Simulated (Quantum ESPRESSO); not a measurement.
# ordered GaP(1-x)As(x) in the cubic cell, stepped through the share x of As, part 2 of 5

Wanted: a table for ordered GaP(1-x)As(x) in the cubic cell against the share x of As, and what can be fitted to it.

Quantum ESPRESSO 7.5; plane-wave DFT, PBE, GBRV ultrasoft pseudopotentials.

So far. Step 2 (Relaxing cell and ions, 0):  The last row is no step: it is a fresh SCF in the final cell with a new plane-wave basis, +1 meV from the row before.

**3. Ground state, 0**

The self-consistent run of this member.

The input, m0.scf.in:

```
&control
  prefix = 'm0.scf'
  outdir = './out'
  pseudo_dir = './pseudo'
  calculation = 'scf'
  tprnfor = .true.
/
&system
  ibrav = 0
  nat = 8
  ntyp = 2
  ecutwfc = 40
  ecutrho = 200
  occupations = 'fixed'
  nbnd = 52
/
&electrons
  conv_thr = 1e-09
  mixing_beta = 0.6
  electron_maxstep = 120
/
ATOMIC_SPECIES
  Ga  69.7230  ga_pbe_v1.4.uspp.F.UPF
  P   30.9738  p_pbe_v1.5.uspp.F.UPF
CELL_PARAMETERS angstrom
  5.50294853300000 0.00000000000000 0.00000000000000
  0.00000000000000 5.50294853300000 0.00000000000000
  0.00000000000000 0.00000000000000 5.50294853300000
ATOMIC_POSITIONS crystal
  Ga  0.000000000000 0.000000000000 0.000000000000
  Ga  0.500000000000 0.500000000000 0.000000000000
  Ga  0.500000000000 0.000000000000 0.500000000000
  Ga  0.000000000000 0.500000000000 0.500000000000
  P   0.249999999700 0.249999999700 0.249999999700
  P   0.750000000300 0.750000000300 0.249999999700
  P   0.750000000300 0.249999999700 0.750000000300
  P   0.249999999700 0.750000000300 0.750000000300
K_POINTS automatic
  6 6 6 0 0 0
```

Run with:

```console
$ OMP_NUM_THREADS=1 mpirun -n 4 pw.x -nk 4 -in m0.scf.in > m0.scf.out
```

What it wrote:

```text
[banner, memory and clock lines left out]
Program PWSCF v.7.5 starts
[citation notice left out]

[...]
Message from routine setup:
[...]
bravais-lattice index     =            0
     lattice parameter (alat)  =      10.3991  a.u.
     unit-cell volume          =    1124.5608 (a.u.)^3
     number of atoms/cell      =            8
     number of atomic types    =            2
     number of electrons       =        96.00
     number of Kohn-Sham states=           52
     kinetic-energy cutoff     =      40.0000  Ry
     charge density cutoff     =     200.0000  Ry
     scf convergence threshold =      1.0E-09
     mixing beta               =       0.6000
     number of iterations used =            8  plain     mixing
     Exchange-correlation=  SLA  PW   PBX  PBC
                           (   1   4   3   4   0   0   0)

[...]
PseudoPot. # 1 for Ga read from file:
     ./pseudo/ga_pbe_v1.4.uspp.F.UPF
     Pseudo is Ultrasoft + core correction, Zval = 19.0
     Generated by new atomic code, or converted to UPF format
     Using radial grid of  871 points,  6 beta functions with:
                l(1) =   0
                l(2) =   0
                l(3) =   1
                l(4) =   1
                l(5) =   2
                l(6) =   2
     Q(r) pseudized with  8 coefficients,  rinner =    1.250   1.250   1.250
                                                       1.250   1.250

     PseudoPot. # 2 for P  read from file:
     ./pseudo/p_pbe_v1.5.uspp.F.UPF
     Pseudo is Ultrasoft + core correction, Zval =  5.0
     Generated by new atomic code, or converted to UPF format
     Using radial grid of  903 points,  6 beta functions with:
                l(1) =   0
                l(2) =   0
                l(3) =   1
                l(4) =   1
                l(5) =   2
                l(6) =   2
     Q(r) pseudized with  8 coefficients,  rinner =    1.300   1.300   1.300
                                                       1.300   1.300

     atomic species   valence    mass     pseudopotential
     Ga               19.00    69.72300     Ga( 1.00)
     P                 5.00    30.97380     P ( 1.00)

     24 Sym. Ops. (no inversion) found

[...]
number of k points=    20
[...]
Dense  grid:    53715 G-vectors     FFT dimensions: (  48,  48,  48)

     Smooth grid:    38497 G-vectors     FFT dimensions: (  45,  45,  45)

     Check: negative core charge=   -0.000001

     Initial potential from superposition of free atoms

     starting charge      91.9994, renormalised to      96.0000
     Starting wfcs are   64 randomized atomic wfcs

     per-process dynamical memory:    62.1 Mb

     Self-consistent Calculation

     iteration #  1     ecut=    40.00 Ry     beta= 0.60
     Davidson diagonalization with overlap
     ethr =  1.00E-02,  avg # of iterations =  3.2

     total energy              =   -1707.65256756 Ry
     estimated scf accuracy    <      27.16843502 Ry

     iteration #  2     ecut=    40.00 Ry     beta= 0.60
[...]
total energy              =   -1722.03487921 Ry
     estimated scf accuracy    <      16.73929376 Ry

     iteration #  3     ecut=    40.00 Ry     beta= 0.60
[...]
total energy              =   -1723.58914114 Ry
     estimated scf accuracy    <       1.25595241 Ry

     iteration #  4     ecut=    40.00 Ry     beta= 0.60
[...]
total energy              =   -1723.63692480 Ry
     estimated scf accuracy    <       0.17414240 Ry

     iteration #  5     ecut=    40.00 Ry     beta= 0.60
[...]
total energy              =   -1723.68410577 Ry
     estimated scf accuracy    <       0.00030879 Ry

     iteration #  6     ecut=    40.00 Ry     beta= 0.60
[...]
total energy              =   -1723.68529781 Ry
     estimated scf accuracy    <       0.00030978 Ry

[...]
iteration # 10     ecut=    40.00 Ry     beta= 0.60
[...]
total energy              =   -1723.68525661 Ry
     estimated scf accuracy    <       0.00000028 Ry

     iteration # 11     ecut=    40.00 Ry     beta= 0.60
[...]
total energy              =   -1723.68525677 Ry
     estimated scf accuracy    <       0.00000009 Ry

     iteration # 12     ecut=    40.00 Ry     beta= 0.60
[...]
total energy              =   -1723.68525678 Ry
     estimated scf accuracy    <          2.2E-09 Ry

     iteration # 13     ecut=    40.00 Ry     beta= 0.60
[...]
End of self-consistent calculation

          k = 0.0000 0.0000 0.0000 (  4801 PWs)   bands (ev):

   -86.6385 -86.6385 -86.6385 -86.6379 -86.6379 -86.6379 -86.6379 -86.6379
   -86.6379 -86.6372 -86.6372 -86.6372  -7.1917  -7.1917  -7.1917  -7.0818
    -7.0818  -7.0818  -7.0219  -7.0219  -7.0219  -7.0214  -7.0214  -7.0214
    -7.0214  -7.0214  -7.0214  -6.9897  -6.9897  -6.9697  -6.9697  -6.9697
    -4.9359  -2.0939  -2.0939  -2.0939   0.7255   0.7255   0.7255   4.7651
     4.7651   4.7651   4.7651   4.7651   4.7651   7.3473   7.3473   7.3473
     8.9356   9.0658   9.0659   9.0661

          k = 0.0000 0.0000 0.1667 (  4817 PWs)   bands (ev):

   -86.6384 -86.6384 -86.6381 -86.6380 -86.6380 -86.6380 -86.6380 -86.6380
   -86.6380 -86.6376 -86.6375 -86.6375  -7.1877  -7.1877  -7.1858  -7.0916
    -7.0779  -7.0779  -7.0271  -7.0271  -7.0257  -7.0257  -7.0247  -7.0247
    -7.0195  -7.0160  -7.0160  -6.9913  -6.9884  -6.9719  -6.9719  -6.9710
    -4.8192  -2.4907  -2.0738  -2.0738   0.7695   0.7695   1.2509   4.5229
     4.5229   4.5610   4.5610   4.8782   4.8782   6.4508   7.0381   7.0381
     8.9909   9.5727   9.5801   9.5802

[...]
highest occupied, lowest unoccupied level (ev):     7.3473    8.9345

!    total energy              =   -1723.68525679 Ry
     estimated scf accuracy    <          5.4E-10 Ry

     The total energy is the sum of the following terms:
     one-electron contribution =   -1597.94362856 Ry
     hartree contribution      =     831.51032881 Ry
     xc contribution           =    -217.90683973 Ry
     ewald contribution        =    -739.34511730 Ry

     convergence has been achieved in  13 iterations

     Forces acting on atoms (cartesian axes, Ry/au):

     atom    1 type  1   force =     0.00000000    0.00000000    0.00000000
     atom    2 type  1   force =     0.00000000    0.00000000    0.00000000
     atom    3 type  1   force =     0.00000000    0.00000000    0.00000000
     atom    4 type  1   force =     0.00000000    0.00000000    0.00000000
     atom    5 type  2   force =    -0.00000002   -0.00000002   -0.00000002
     atom    6 type  2   force =     0.00000002    0.00000002   -0.00000002
     atom    7 type  2   force =     0.00000002   -0.00000002    0.00000002
     atom    8 type  2   force =    -0.00000002    0.00000002    0.00000002

     Total force =     0.000000     Total SCF correction =     0.000006
     SCF correction compared to forces is large: reduce conv_thr to get better values

[...]
```

The job ended after 51 s (4 MPI ranks of Arm Neoverse V1, shared host; peak memory 0.55 GiB; 3.4 min of CPU time).

This step gave:

- free energy: -23451.9326 eV
- valence top, on the run's zero: 7.347 eV
- conduction bottom, on the run's zero: 8.935 eV
- gap by band count: 1.587 eV

**4. Relaxing cell and ions, 0.25**

System of this step: GaP(1-x)As(x), x = 1/4, cubic cell. The structure is cubic, space group P-43m (No. 215). Conventional cell: a = 5.570 Å, b = 5.570 Å, c = 5.570 Å, α = 90.00°, β = 90.00°, γ = 90.00°. Nearest to Ga lie 3 P at 2.41 Å and 1 As at 2.41 Å. As has 4 Ga at 2.41 Å nearest. Nearest to P lie 4 Ga at 2.41 Å. Farther neighbours are not listed.

The input, m1.relax.in:

```
&control
  prefix = 'm1.relax'
  outdir = './out'
  pseudo_dir = './pseudo'
  nstep = 60
  forc_conv_thr = 0.0004
  calculation = 'vc-relax'
/
&system
  ibrav = 0
  nat = 8
  ntyp = 3
  ecutwfc = 50
  ecutrho = 250
  occupations = 'fixed'
/
&electrons
  conv_thr = 1e-10
  mixing_beta = 0.6
  electron_maxstep = 120
/
&ions
/
&cell
  cell_dofree = 'xyz'
  press_conv_thr = 0.3
/
ATOMIC_SPECIES
  Ga  69.7230  ga_pbe_v1.4.uspp.F.UPF
  As  74.9216  as_pbe_v1.uspp.F.UPF
  P   30.9738  p_pbe_v1.5.uspp.F.UPF
CELL_PARAMETERS angstrom
  5.57000000000000 0.00000000000000 0.00000000000000
  0.00000000000000 5.57000000000000 0.00000000000000
  0.00000000000000 0.00000000000000 5.57000000000000
ATOMIC_POSITIONS crystal
  Ga  0.000000000000 0.000000000000 0.000000000000
  Ga  0.500000000000 0.500000000000 0.000000000000
  Ga  0.500000000000 0.000000000000 0.500000000000
  Ga  0.000000000000 0.500000000000 0.500000000000
  As  0.250000000000 0.250000000000 0.250000000000
  P   0.750000000000 0.750000000000 0.250000000000
  P   0.750000000000 0.250000000000 0.750000000000
  P   0.250000000000 0.750000000000 0.750000000000
K_POINTS automatic
  4 4 4 0 0 0
```

Run with:

```console
$ OMP_NUM_THREADS=1 mpirun -n 4 pw.x -nk 4 -in m1.relax.in > m1.relax.out
```

What it wrote:

```text
[banner, memory and clock lines left out]
Program PWSCF v.7.5 starts
[...]
Message from routine setup:
[...]
number of electrons       =        96.00
     number of Kohn-Sham states=           48
     kinetic-energy cutoff     =      50.0000  Ry
     charge density cutoff     =     250.0000  Ry
[...]
number of k points=    10
[...]
Dense  grid:    78013 G-vectors     FFT dimensions: (  54,  54,  54)
[...]
Starting wfcs are   64 randomized atomic wfcs
[...]
estimated scf accuracy    <      25.46870102 Ry
[...]
estimated scf accuracy    <      15.11968009 Ry
[...]
estimated scf accuracy    <       1.10813855 Ry
[...]
estimated scf accuracy    <       0.07427583 Ry
[...]
estimated scf accuracy    <       0.00131303 Ry
[...]
estimated scf accuracy    <       0.00004940 Ry
[...]
estimated scf accuracy    <       0.00001099 Ry
[...]
estimated scf accuracy    <       0.00000054 Ry
[...]
estimated scf accuracy    <       0.00000039 Ry
[...]
estimated scf accuracy    <       0.00000012 Ry
[...]
estimated scf accuracy    <          1.1E-09 Ry
[...]
estimated scf accuracy    <          1.6E-09 Ry
[...]
estimated scf accuracy    <          3.7E-10 Ry
[...]
highest occupied level (ev):     7.1327
!    total energy              =   -1748.42963580 Ry
     estimated scf accuracy    <          3.6E-11 Ry
[...]
one-electron contribution =   -1612.33495364 Ry
     hartree contribution      =     837.87369782 Ry
     xc contribution           =    -243.52347359 Ry
     ewald contribution        =    -730.44490640 Ry
     convergence has been achieved in  14 iterations
[...]
Total force =     0.052583     Total SCF correction =     0.000020
[...]
estimated scf accuracy    <       0.00012119 Ry
[...]
estimated scf accuracy    <       0.00002732 Ry
[...]
estimated scf accuracy    <       0.00000146 Ry
[...]
estimated scf accuracy    <       0.00000018 Ry
[...]
estimated scf accuracy    <       0.00000001 Ry
[...]
estimated scf accuracy    <          2.3E-09 Ry
[...]
estimated scf accuracy    <          1.6E-10 Ry
[...]
highest occupied level (ev):     7.1467
!    total energy              =   -1748.43196244 Ry
     estimated scf accuracy    <          4.7E-12 Ry
[...]
one-electron contribution =   -1612.04893838 Ry
     hartree contribution      =     837.77023479 Ry
     xc contribution           =    -243.52514770 Ry
     ewald contribution        =    -730.62811116 Ry
     convergence has been achieved in   8 iterations
[...]
Total force =     0.035545     Total SCF correction =     0.000002
[...]
estimated scf accuracy    <       0.00025828 Ry
[...]
estimated scf accuracy    <       0.00005729 Ry
[...]
estimated scf accuracy    <       0.00000334 Ry
[...]
estimated scf accuracy    <       0.00000037 Ry
[...]
estimated scf accuracy    <       0.00000003 Ry
[...]
estimated scf accuracy    <          4.6E-09 Ry
[...]
estimated scf accuracy    <          5.6E-10 Ry
[...]
highest occupied level (ev):     7.1780
!    total energy              =   -1748.43379933 Ry
     estimated scf accuracy    <          6.9E-12 Ry
[...]
one-electron contribution =   -1611.63569798 Ry
     hartree contribution      =     837.63808567 Ry
     xc contribution           =    -243.53009147 Ry
     ewald contribution        =    -730.90609555 Ry
     convergence has been achieved in   8 iterations
[...]
Total force =     0.010720     Total SCF correction =     0.000014
[...]
estimated scf accuracy    <       0.00005419 Ry
[...]
estimated scf accuracy    <       0.00001770 Ry
[...]
estimated scf accuracy    <       0.00000056 Ry
[...]
estimated scf accuracy    <       0.00000017 Ry
[...]
estimated scf accuracy    <       0.00000002 Ry
[...]
estimated scf accuracy    <          3.0E-09 Ry
[...]
estimated scf accuracy    <          1.5E-09 Ry
[...]
highest occupied level (ev):     7.1965
!    total energy              =   -1748.43398976 Ry
     estimated scf accuracy    <          4.0E-12 Ry
[...]
one-electron contribution =   -1611.42934681 Ry
     hartree contribution      =     837.57621106 Ry
     xc contribution           =    -243.53347598 Ry
     ewald contribution        =    -731.04737803 Ry
     convergence has been achieved in   8 iterations
[...]
Total force =     0.000167     Total SCF correction =     0.000013
[...]
estimated scf accuracy    <       0.00000002 Ry
[...]
estimated scf accuracy    <          6.7E-09 Ry
[...]
estimated scf accuracy    <          2.4E-10 Ry
[...]
estimated scf accuracy    <          4.8E-11 Ry
[...]
estimated scf accuracy    <          6.2E-12 Ry
[...]
estimated scf accuracy    <          1.5E-12 Ry
[...]
highest occupied level (ev):     7.1983
!    total energy              =   -1748.43398998 Ry
     estimated scf accuracy    <          9.5E-13 Ry
[...]
one-electron contribution =   -1611.38178782 Ry
     hartree contribution      =     837.55754332 Ry
     xc contribution           =    -243.53398635 Ry
     ewald contribution        =    -731.07575913 Ry
     convergence has been achieved in   7 iterations
[...]
Total force =     0.000037     Total SCF correction =     0.000004
[...]
number of electrons       =        96.00
     number of Kohn-Sham states=           48
     kinetic-energy cutoff     =      50.0000  Ry
     charge density cutoff     =     250.0000  Ry
[...]
number of k points=    10
[...]
Dense  grid:    77605 G-vectors     FFT dimensions: (  54,  54,  54)
[...]
Starting wfcs are   64 randomized atomic wfcs
[...]
estimated scf accuracy    <      29.87435502 Ry
[...]
estimated scf accuracy    <      19.34281794 Ry
[...]
estimated scf accuracy    <       1.70009336 Ry
[...]
estimated scf accuracy    <       0.21474665 Ry
[...]
estimated scf accuracy    <       0.00501420 Ry
[...]
estimated scf accuracy    <       0.00166395 Ry
[...]
estimated scf accuracy    <       0.00006136 Ry
[...]
estimated scf accuracy    <       0.00000528 Ry
[...]
estimated scf accuracy    <       0.00000448 Ry
[...]
estimated scf accuracy    <       0.00000010 Ry
[...]
estimated scf accuracy    <       0.00000009 Ry
[...]
estimated scf accuracy    <          5.4E-09 Ry
[...]
estimated scf accuracy    <          6.5E-10 Ry
[...]
estimated scf accuracy    <          2.9E-11 Ry
[...]
estimated scf accuracy    <          3.8E-12 Ry
[...]
highest occupied level (ev):     7.1983
!    total energy              =   -1748.43393939 Ry
     estimated scf accuracy    <          2.5E-13 Ry
[...]
one-electron contribution =   -1611.38175117 Ry
     hartree contribution      =     837.55756962 Ry
     xc contribution           =    -243.53399871 Ry
     ewald contribution        =    -731.07575913 Ry
     convergence has been achieved in  16 iterations
[...]
Total force =     0.000041     Total SCF correction =     0.000002
[...]
```

It took 3.4 min on 4 MPI ranks; peak memory 0.73 GiB.

Step by step:

```
step  energy less that of the first step (eV)  largest force (eV/Å)  volume (Å³)
   1                                   0.0000                0.6760       172.81
   2                                  -0.0317                0.4569       172.66
   3                                  -0.0566                0.1378       172.34
   4                                  -0.0592                0.0022       172.15
   5                                  -0.0592                0.0005       172.13
   6                                  -0.0586                0.0005       172.13
```

```
conventional cell, symmetrised  before  after  change
                         a (Å)   5.570  5.563  -0.1 %
                         b (Å)   5.570  5.563  -0.1 %
                         c (Å)   5.570  5.563  -0.1 %
              volume (Å³/atom)   21.60  21.52  -0.4 %
```

The atoms that moved most (Å, as changes of fractional coordinates times the final cell):

```
atom      dx      dy      dz  length
 Ga2   0.025   0.025  -0.025   0.044
 Ga3   0.025  -0.025   0.025   0.044
 Ga4  -0.025   0.025   0.025   0.044
 Ga1  -0.025  -0.025  -0.025   0.044
```

 The last row is no step: it is a fresh SCF in the final cell with a new plane-wave basis, +1 meV from the row before.

This step gave:

```
free energy                    : -23788.6556 eV
valence top, on the run's zero : 7.198 eV
```

**5. Self-consistent run, 0.25**

The input, m1.scf.in:

```
&control
  prefix = 'm1.scf'
  outdir = './out'
  pseudo_dir = './pseudo'
  calculation = 'scf'
  tprnfor = .true.
/
&system
  ibrav = 0
  nat = 8
  ntyp = 3
  ecutwfc = 40
  ecutrho = 200
  occupations = 'fixed'
  nbnd = 52
/
&electrons
  conv_thr = 1e-09
  mixing_beta = 0.6
  electron_maxstep = 120
/
ATOMIC_SPECIES
  Ga  69.7230  ga_pbe_v1.4.uspp.F.UPF
  As  74.9216  as_pbe_v1.uspp.F.UPF
  P   30.9738  p_pbe_v1.5.uspp.F.UPF
CELL_PARAMETERS angstrom
  5.56269420300000 0.00000000000000 0.00000000000000
  0.00000000000000 5.56269420300000 0.00000000000000
  0.00000000000000 0.00000000000000 5.56269420300000
ATOMIC_POSITIONS crystal
  Ga  -0.004563372000 -0.004563372000 -0.004563372000
  Ga  0.504563372000 0.504563372000 -0.004563372000
  Ga  0.504563372000 -0.004563372000 0.504563372000
  Ga  -0.004563372000 0.504563372000 0.504563372000
  As  0.250000000000 0.250000000000 0.250000000000
  P   0.750000000000 0.750000000000 0.250000000000
  P   0.750000000000 0.250000000000 0.750000000000
  P   0.250000000000 0.750000000000 0.750000000000
K_POINTS automatic
  6 6 6 0 0 0
```

Run with:

```console
$ OMP_NUM_THREADS=1 mpirun -n 4 pw.x -nk 4 -in m1.scf.in > m1.scf.out
```

What it wrote:

```text
[banner, memory and clock lines left out]
Program PWSCF v.7.5 starts
[...]
Message from routine setup:
[...]
number of electrons       =        96.00
     number of Kohn-Sham states=           52
     kinetic-energy cutoff     =      40.0000  Ry
     charge density cutoff     =     200.0000  Ry
[...]
number of k points=    20
[...]
Dense  grid:    55467 G-vectors     FFT dimensions: (  48,  48,  48)
[...]
Starting wfcs are   64 randomized atomic wfcs
[...]
estimated scf accuracy    <      26.54675639 Ry
[...]
estimated scf accuracy    <      16.20198637 Ry
[...]
estimated scf accuracy    <       1.17957037 Ry
[...]
estimated scf accuracy    <       0.15682024 Ry
[...]
estimated scf accuracy    <       0.00051599 Ry
[...]
estimated scf accuracy    <       0.00034251 Ry
[...]
estimated scf accuracy    <       0.00022068 Ry
[...]
estimated scf accuracy    <       0.00002629 Ry
[...]
estimated scf accuracy    <       0.00000096 Ry
[...]
estimated scf accuracy    <       0.00000003 Ry
[...]
estimated scf accuracy    <          8.7E-09 Ry
[...]
estimated scf accuracy    <          1.4E-09 Ry
[...]
highest occupied, lowest unoccupied level (ev):     7.1969    8.3566
!    total energy              =   -1748.42416379 Ry
     estimated scf accuracy    <          5.0E-11 Ry
[...]
one-electron contribution =   -1611.39050041 Ry
     hartree contribution      =     837.57901579 Ry
     xc contribution           =    -243.53692001 Ry
     ewald contribution        =    -731.07575916 Ry
     convergence has been achieved in  13 iterations
[...]
Total force =     0.000099     Total SCF correction =     0.000007
[...]
```

Run time: 53 s. Hardware: 4 MPI ranks; peak memory 0.5 GiB.

Read from the output:

- free energy: -23788.5226 eV
- valence top, on the run's zero: 7.197 eV
- conduction bottom, on the run's zero: 8.357 eV
- gap by band count: 1.160 eV

[end of part 2 of 5]

[Logs are printed without paths, hosts, clocks, repeated set-up lines and the standing remarks that a program may print on its own settings, such as how far it seeks lower states.]

[Hosts, paths, dates, database ids (printed as entryN), source tags and the programs' standing remarks are cut or masked in the printed files.]

[Maps of the electrostatic potential energy from the unnamed code leave out the sawtooth potential of an applied field or a dipole correction, so their vacuum need not be flat; planar profiles and work functions include it.]
